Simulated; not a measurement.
## What strain does to LaYN2 (ordering on wurtzite)

An ordered 4-atom cell of LaYN2 on the wurtzite lattice (P3m1), relaxed with r2SCAN in a PAW code. Space group P3m1 (No. 156), trigonal; a = 4.052 Å, c = 5.543 Å in the conventional setting, 19.70 Å³ an atom. Y has 4 N at 2.25–2.36 Å; La has 4 N at 2.38–2.55 Å; N has 1 Y at 2.25 Å and 3 La at 2.38 Å; N has 3 Y at 2.36 Å and 1 La at 2.55 Å.

The axes x, y and z are those of this cell:
```xyz
4
Lattice="4.0515 0.0000 0.0000 -2.0258 3.5087 0.0000 0.0000 0.0000 5.5434" Properties=species:S:1:pos:R:3 pbc="T T T"
Y     0.0000    2.3392   -0.1289
La    2.0258    1.1696    2.5769
N     0.0000    2.3392    2.1253
N     2.0258    1.1696    5.1277
```

Unstrained: With PBE the valence top lies at H and the conduction bottom at Γ, 1.814 eV higher; the smallest vertical gap, at Γ, is 1.915 eV. With r2SCAN the valence top lies at H and the conduction bottom at Γ, 2.163 eV higher; the smallest vertical gap, at Γ, is 2.293 eV. With HSE06 the valence top lies at H and the conduction bottom at Γ, 2.814 eV higher; the smallest vertical gap, at Γ, is 2.966 eV. Meshes: PBE 12×12×6, r2SCAN 12×12×6, HSE06 6×6×4. Strains are changes of length per length, and xy shears are angles. After each strain the atoms were relaxed again with r2SCAN within the symmetry that the strain leaves, so tilts or polar shifts that break it weren't tested; points keep the names that they have in the unstrained zone. No spin polarisation and no zero-point or thermal motion; the cell was built from a prototype and may be hypothetical.

Changes of the least gap in eV (an overlap counts as a negative gap):
```tsv
strain	volume change (%)	space group	PBE	r2SCAN	HSE06	energy rise, r2SCAN (meV/atom)
biaxial +1.47 % in x and y, z held	+3.0	P3m1	-0.003	-0.006	-0.017	6.6
xy shear, engineering strain (angle) +0.71 %	0.0	P1	0.000	0.000	–	0.1
```

Biaxial +1.47 % in x and y, z held. HSE06: the gap goes from 2.814 to 2.797 eV (-0.017 eV). Stress change with r2SCAN, compression positive: xx -3.56, yy -3.56, zz -2.43 GPa.

Xy shear, engineering strain (angle) +0.71 %. r2SCAN: the gap goes from 2.163 to 2.163 eV (0.000 eV). Stress change with r2SCAN, compression positive: xx -0.01, yy 0.00, zz -0.01, xy -0.13, xz -0.02 GPa.

The runs are scalar-relativistic, without spin-orbit coupling.

The meshes of the hybrids are coarse, so their gaps aren't converged to the digits shown.

Wall times with 4 atoms in the input: PBE band structure, 3.9 s on 2 threads; PBE relaxation, 12 s on 2 threads; PBE single point (2 runs), 5.5 to 23 s each on 4 threads; r2SCAN relaxation, 14 s on 2 threads; r2SCAN single point (3 runs), 8.7 to 61 s each on 2 to 4 threads; HSE06 single point (2 runs), 66 to 84 s each on 2 to 4 threads. They ran on AMD EPYC 9R45 (Zen 5), where recorded. This isn't a like-for-like benchmark. Some hosts were shared, so the times are rough. The program was a development build.
